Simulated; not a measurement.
A relaxation computed with an electronic-structure code, from input to last step.

```yaml
crystal:
  lattice:
    - [-6.678409004, 5.5110916207, -0.284650156]
    - [-6.3769307109, 0.0168281371, 6.1052104471]
    - [-0.2230884586, 5.0033530061, 5.8989501256]
  atoms:
    - { symbol: C, position: [0.1394960046, 0.174618717, 0.880657615] }
    - { symbol: C, position: [0.3881380553, 0.5084185727, 0.0350626797] }
    - { symbol: C, position: [0.2486841219, 0.0302098356, 0.0276021335] }
    - { symbol: C, position: [0.0370573867, 0.3209666694, 0.7406793722] }
    - { symbol: Si, position: [0.4138752279, 0.0798904923, 0.0681925459] }
    - { symbol: Si, position: [0.0325805104, 0.4115288368, 0.464532651] }
    - { symbol: Si, position: [0.4891331688, 0.8994762987, 0.4112213718] }
    - { symbol: Si, position: [0.3533270806, 0.4226717947, 0.8989540021] }
    - { symbol: Sn, position: [0.0852511158, 0.9000231951, 0.3490712232] }
    - { symbol: Sn, position: [0.4496002894, 0.5798853254, 0.4847043889] }
    - { symbol: Sn, position: [0.8546387679, 0.799828371, 0.2783100209] }
    - { symbol: Sn, position: [0.8628561075, 0.2894246474, 0.3776986473] }
    - { symbol: Pb, position: [0.9625401437, 0.5462725556, 0.9010284067] }
    - { symbol: Pb, position: [0.4795440547, 0.7613886631, 0.8719972441] }
    - { symbol: Pb, position: [0.7664736292, 0.9874497865, 0.8383435771] }
    - { symbol: Pb, position: [0.4278254995, 0.2908710736, 0.3768154275] }
  symmetry: { detect: false }
basis:
  ecutwfc: 420
kpoints:
  mp_grid: { grid: [3, 3, 3] }
hamiltonian:
  xc: pbe
scf:
  occupations: { method: gaussian, width: 0.1 }
  lower_state_search: "off"
output:
  forces: true
  stress: true
  eigenvalues: true
relax:
  adjacent_minimum: "off"
  f_tol: 0.04
  max_steps: 25
  cell: { stress_tol: 0.3 }
```

```bash
dft run input.yaml --threads 4 --pin off --max-ram 9216MiB --backend cpu --events-out ev --progress --plain --runs-dir out
```

Method: DFT PBE, scalar-relativistic, plane waves, PAW.

Of 8 frames 8 are shown, positions in Å and forces in eV/Å; the SCF threshold varies from step to step. Steps run on the plane waves of an earlier cell, with a Pulay correction in the pressure. The basis is chosen afresh for the last frame, the zero of the energies, and at times for earlier ones too; energy and pressure can step there, also at an unchanged geometry. Where two frames share a geometry here, they differ by under 2 meV/atom and 0.3 GPa. The mark taken_back stands on steps that the optimiser undid.

```xyz
16
Lattice="-6.6784 5.5111 -0.2847 -6.3769 0.0168 6.1052 -0.2231 5.0034 5.8990" Properties=species:S:1:pos:R:3:forces:R:3 pbc="T T T" step=1 free_energy_over_end_meV_per_atom=5.85 pressure_GPa=0.05
C    -2.2416    5.1780    6.2213   -0.0500   -0.0157    0.0010
C    -5.8421    2.3231    3.2004    0.0281    0.1728    0.1024
C    -1.8596    1.5091    0.2765    0.1727   -0.0068    0.0338
C    -2.4595    3.9155    6.3183   -0.0402    0.0361    0.0850
Si   -3.2887    2.6234    0.7722   -0.0340    0.0203    0.0316
Si   -2.9455    2.5107    5.2435    0.0472    0.0548    0.0406
Si   -9.0943    4.7683    7.7780    0.0433    0.0417   -0.1900
Si   -5.2556    6.4521    7.7828   -0.0045   -0.0724   -0.0177
Sn   -6.3866    2.2315    7.5297    0.0253    0.0243    0.0036
Sn   -6.8086    4.9127    6.2716   -0.1238    0.1057    0.1810
Sn  -10.8702    6.1159    6.2816   -0.0605   -0.1168   -0.0556
Sn   -7.6924    6.6499    3.7494    0.0968    0.0127    0.0469
Pb  -10.1128    9.8220    8.3762    0.0288    0.0843   -0.0247
Pb   -8.2524    7.0185    9.6558    0.0500   -0.0519   -0.1189
Pb  -11.6027    8.4353   10.7558   -0.1281    0.0088   -0.0017
Pb   -4.7961    4.2480    3.8769   -0.0510   -0.2980   -0.1172
16
Lattice="-6.6217 5.4526 -0.2881 -6.3481 -0.0153 6.1542 -0.1361 5.0553 6.0096" Properties=species:S:1:pos:R:3:forces:R:3 pbc="T T T" step=2 free_energy_over_end_meV_per_atom=3.35 pressure_GPa=-0.16
C    -2.1355    5.2330    6.3702   -0.0026    0.0053   -0.0436
C    -5.8127    2.1754    3.2249   -0.0187    0.0266   -0.0045
C    -1.8162    1.5087    0.2931    0.0822    0.0191    0.0681
C    -2.3803    3.9768    6.4873   -0.0438   -0.1050    0.1095
Si   -3.2666    2.6215    0.7371    0.0733    0.0217   -0.0565
Si   -2.8338    2.5595    5.4133   -0.0757    0.0461   -0.0782
Si   -9.0594    4.7486    7.7595   -0.1149   -0.0799    0.0248
Si   -5.1315    6.4657    7.8512   -0.0481   -0.1073    0.1215
Sn   -6.3387    2.2357    7.6221   -0.0652    0.0816   -0.1372
Sn   -6.7460    4.9594    6.4043    0.1016   -0.1985   -0.1983
Sn  -10.8393    6.0513    6.2652    0.0599    0.1624    0.0287
Sn   -7.5370    6.6558    3.8610   -0.0354   -0.0861   -0.0248
Pb   -9.9043    9.9027    8.5606   -0.0006   -0.0236    0.0335
Pb   -8.1368    6.8761    9.7261   -0.0507    0.0773    0.0666
Pb  -11.4997    8.4469   10.8855    0.0944    0.0098   -0.1182
Pb   -4.7481    4.0463    3.8818    0.0444    0.1503    0.2088
16
Lattice="-6.5913 5.4430 -0.2972 -6.3080 -0.0134 6.1267 -0.1254 5.0479 5.9943" Properties=species:S:1:pos:R:3:forces:R:3 pbc="T T T" step=3 free_energy_over_end_meV_per_atom=1.23 pressure_GPa=0.01
C    -2.1119    5.2096    6.3466    0.0197    0.0133   -0.0491
C    -5.7868    2.2245    3.2151   -0.0423   -0.0032   -0.0362
C    -1.8025    1.4930    0.2940    0.0578    0.0445    0.0371
C    -2.3589    3.9531    6.4544   -0.0040   -0.0509    0.1085
Si   -3.2554    2.6008    0.7382    0.0002    0.0083    0.0031
Si   -2.8178    2.5502    5.3642   -0.0124    0.0119   -0.0387
Si   -9.0054    4.7284    7.7323   -0.0646    0.0154    0.0130
Si   -5.1092    6.4417    7.8536   -0.0432   -0.0041    0.0748
Sn   -6.2884    2.2446    7.5733   -0.0718   -0.0459   -0.0280
Sn   -6.6882    4.9229    6.3585    0.0033    0.0148   -0.0214
Sn  -10.7698    6.0475    6.2320    0.0726    0.0358   -0.0063
Sn   -7.4918    6.6204    3.8181   -0.0078   -0.0190   -0.0278
Pb   -9.8415    9.8668    8.5166    0.0026    0.0107    0.0132
Pb   -8.1028    6.9314    9.7066    0.0084   -0.0713   -0.0044
Pb  -11.4174    8.4254   10.8278    0.0298    0.0156   -0.0411
Pb   -4.7184    4.0925    3.9062    0.0520    0.0243    0.0038
16
Lattice="-6.4925 5.3498 -0.4111 -6.1836 -0.1011 6.1732 -0.0161 4.9742 6.0772" Properties=species:S:1:pos:R:3:forces:R:3 pbc="T T T" step=4 free_energy_over_end_meV_per_atom=2.44 pressure_GPa=-0.14 taken_back
C    -1.9398    5.0808    6.4372   -0.1505   -0.3744    0.0518
C    -5.7754    2.1836    3.2267   -0.0081    0.0031    0.1059
C    -1.7982    1.4467    0.2787    0.0902   -0.0670    0.1256
C    -2.1386    3.8092    6.5679   -0.0135    0.4193   -0.1659
Si   -3.2736    2.5237    0.7373   -0.0184   -0.0758    0.0303
Si   -2.6340    2.5211    5.3308    0.0765    0.1471    0.1535
Si   -8.9270    4.5938    7.7285    0.0869    0.0966   -0.0391
Si   -4.9635    6.2610    8.0138   -0.0087    0.0338   -0.1755
Sn   -6.1572    2.1485    7.5383    0.0304   -0.0437   -0.0880
Sn   -6.5561    4.8452    6.4261   -0.0620   -0.0252    0.0347
Sn  -10.4903    5.9334    6.0519   -0.0850   -0.0151    0.0945
Sn   -7.2129    6.5122    3.6468   -0.0319   -0.0599    0.0797
Pb   -9.5066    9.6760    8.5545    0.1183    0.0104   -0.1667
Pb   -7.9434    6.6775    9.8487   -0.0147   -0.0352   -0.0927
Pb  -11.0464    8.1967   10.8342   -0.0374   -0.0542    0.0526
Pb   -4.6414    3.9998    3.9552    0.0279    0.0401   -0.0006
16
Lattice="-6.5492 5.4208 -0.3553 -6.2412 -0.0456 6.1271 -0.0732 5.0284 6.0205" Properties=species:S:1:pos:R:3:forces:R:3 pbc="T T T" step=5 free_energy_over_end_meV_per_atom=0.35 pressure_GPa=0.04
C    -2.0344    5.1738    6.3759   -0.0257   -0.0688   -0.0240
C    -5.7760    2.2132    3.2120   -0.0272    0.0123    0.0144
C    -1.7978    1.4799    0.2909    0.0325    0.0225    0.0476
C    -2.2641    3.9130    6.4928    0.0274    0.0803    0.0279
Si   -3.2625    2.5761    0.7327   -0.0090   -0.0299    0.0070
Si   -2.7227    2.5546    5.3423   -0.0062    0.0013   -0.0168
Si   -8.9642    4.6892    7.7034    0.0106    0.0051   -0.0103
Si   -5.0497    6.3839    7.8940    0.0045    0.0106   -0.0121
Sn   -6.2171    2.2084    7.5291   -0.0084   -0.0046   -0.0123
Sn   -6.6267    4.8978    6.3606   -0.0037    0.0039    0.0069
Sn  -10.6319    6.0266    6.1325    0.0008    0.0150   -0.0039
Sn   -7.3612    6.5936    3.7345   -0.0183   -0.0222    0.0216
Pb   -9.6827    9.8344    8.4981    0.0092   -0.0113   -0.0061
Pb   -8.0232    6.8171    9.7332   -0.0161    0.0136   -0.0154
Pb  -11.2346    8.3620   10.7954    0.0177   -0.0071   -0.0221
Pb   -4.6701    4.0602    3.9163    0.0119   -0.0205   -0.0025
16
Lattice="-6.5263 5.4153 -0.3719 -6.2190 -0.0639 6.1217 -0.0520 5.0305 6.0216" Properties=species:S:1:pos:R:3:forces:R:3 pbc="T T T" step=6 free_energy_over_end_meV_per_atom=0.30 pressure_GPa=0.00
C    -1.9913    5.1702    6.3808   -0.0281   -0.0190   -0.0334
C    -5.7933    2.2114    3.1988   -0.0022    0.0141    0.0107
C    -1.7837    1.4758    0.2988   -0.0184    0.0007    0.0321
C    -2.2130    3.9081    6.4977   -0.0103    0.0380   -0.0100
Si   -3.2591    2.5615    0.7327    0.0111   -0.0181    0.0227
Si   -2.6932    2.5648    5.3343    0.0209    0.0020   -0.0066
Si   -8.9436    4.6670    7.6793    0.0124    0.0286   -0.0076
Si   -5.0219    6.3716    7.9041   -0.0212   -0.0032   -0.0338
Sn   -6.1841    2.1912    7.5198    0.0005    0.0006   -0.0157
Sn   -6.5939    4.8865    6.3637    0.0078   -0.0152    0.0086
Sn  -10.5786    6.0156    6.0846   -0.0021    0.0141    0.0225
Sn   -7.3113    6.5838    3.7218   -0.0063   -0.0153    0.0070
Pb   -9.6081    9.8268    8.4829    0.0038    0.0104   -0.0141
Pb   -8.0183    6.8035    9.7188    0.0442   -0.0350    0.0005
Pb  -11.1571    8.3377   10.7671   -0.0157   -0.0119    0.0006
Pb   -4.6610    4.0404    3.9081    0.0037    0.0092    0.0169
16
Lattice="-6.5303 5.4231 -0.3697 -6.2249 -0.0640 6.1213 -0.0564 5.0345 6.0167" Properties=species:S:1:pos:R:3:forces:R:3 pbc="T T T" step=7 free_energy_over_end_meV_per_atom=0.20 pressure_GPa=0.00
C    -2.0061    5.1781    6.3753   -0.0131   -0.0148   -0.0243
C    -5.7876    2.2138    3.2038   -0.0112    0.0017    0.0012
C    -1.7906    1.4794    0.3029   -0.0103    0.0036    0.0187
C    -2.2295    3.9167    6.4907    0.0057    0.0156   -0.0099
Si   -3.2636    2.5678    0.7354    0.0085   -0.0112    0.0093
Si   -2.6934    2.5657    5.3295    0.0117   -0.0016    0.0070
Si   -8.9487    4.6752    7.6754    0.0046    0.0116   -0.0064
Si   -5.0347    6.3808    7.8933    0.0001    0.0051   -0.0115
Sn   -6.1936    2.1900    7.5193    0.0113   -0.0015   -0.0001
Sn   -6.5994    4.8835    6.3581    0.0006   -0.0054    0.0141
Sn  -10.5860    6.0277    6.0859   -0.0072    0.0098    0.0139
Sn   -7.3182    6.5845    3.7247   -0.0028   -0.0049    0.0025
Pb   -9.6270    9.8420    8.4777   -0.0012    0.0017   -0.0009
Pb   -8.0140    6.8015    9.7189    0.0064   -0.0027   -0.0031
Pb  -11.1722    8.3496   10.7640   -0.0020   -0.0089   -0.0045
Pb   -4.6575    4.0457    3.9111   -0.0012    0.0021   -0.0063
16
Lattice="-6.5303 5.4231 -0.3697 -6.2249 -0.0640 6.1213 -0.0564 5.0345 6.0167" Properties=species:S:1:pos:R:3:forces:R:3 pbc="T T T" step=8 free_energy_over_end_meV_per_atom=0.00 pressure_GPa=0.01
C    -2.0061    5.1781    6.3753   -0.0130   -0.0149   -0.0241
C    -5.7876    2.2138    3.2038   -0.0112    0.0016    0.0010
C    -1.7906    1.4794    0.3029   -0.0102    0.0030    0.0188
C    -2.2295    3.9167    6.4907    0.0063    0.0168   -0.0097
Si   -3.2636    2.5678    0.7354    0.0086   -0.0112    0.0094
Si   -2.6934    2.5657    5.3295    0.0115   -0.0019    0.0069
Si   -8.9487    4.6752    7.6754    0.0045    0.0115   -0.0064
Si   -5.0347    6.3808    7.8933   -0.0001    0.0051   -0.0114
Sn   -6.1936    2.1900    7.5193    0.0105   -0.0018   -0.0003
Sn   -6.5994    4.8835    6.3581    0.0007   -0.0054    0.0142
Sn  -10.5860    6.0277    6.0859   -0.0070    0.0097    0.0138
Sn   -7.3182    6.5845    3.7247   -0.0027   -0.0048    0.0026
Pb   -9.6270    9.8420    8.4777   -0.0013    0.0017   -0.0010
Pb   -8.0140    6.8015    9.7189    0.0065   -0.0026   -0.0031
Pb  -11.1722    8.3496   10.7640   -0.0020   -0.0089   -0.0045
Pb   -4.6575    4.0457    3.9111   -0.0013    0.0020   -0.0063
```

It took 4.6 min on 4 threads of Intel(R) Xeon(R) Processor @ 2.50GHz (Skylake/Cascade Lake) (shared host), peak memory 1.4 GiB.

The k mesh is coarse. Spin–orbit coupling is left out, which can shift energies with elements as heavy as these.